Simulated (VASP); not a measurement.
# AlN: single point with PBE+D3(BJ)

AlN, a slab with vacuum:

```
Al N
1.0
     3.12143    0.00000    0.00000
    -1.56072    2.70324    0.00000
     0.00000    0.00000   28.00000
Al N
1 1
Direct
  0.33333 0.66667 0.50000
  0.66667 0.33333 0.50000
```

The cell was built by a generator and needn't be a form met in nature.

```json
{
  "Program": "VASP 6.6.1",
  "Task": "single point",
  "Functional": "PBE",
  "Dispersion": "D3(BJ)",
  "Potentials or basis": "VASP PAW PBE potentials, release 64 (Al, N)",
  "Cutoff": "520 eV",
  "k mesh": "9 × 9 × 1",
  "Occupations": "gaussian, width 0.02 eV",
  "Spin": "no spin polarisation"
}
```

| Item | Value |
| --- | --- |
| Band gap on the k mesh | 2.92 eV, indirect (least direct gap 3.63 eV) |
| Dispersion energy per atom | -0.092 eV |

Levels at points of the mesh, in eV from the valence-band top:
| k point | band 1 | band 2 | band 3 | band 4 | band 5 | band 6 | band 7 | band 8 | band 9 |
| --- | --- | --- | --- | --- | --- | --- | --- | --- | --- |
| (0.00, 0.00, 0.00) | -13.70 | -2.27 | -0.71 | -0.71 | 2.92 | 4.87 | 5.31 | 5.66 | 5.69 |

It took 67 s on 1 thread of Intel(R) Xeon(R) Platinum 8488C (Sapphire Rapids), on a shared host, peak memory 0.34 GiB.

PBE gaps usually lie below the measured ones, often by a third to a half.
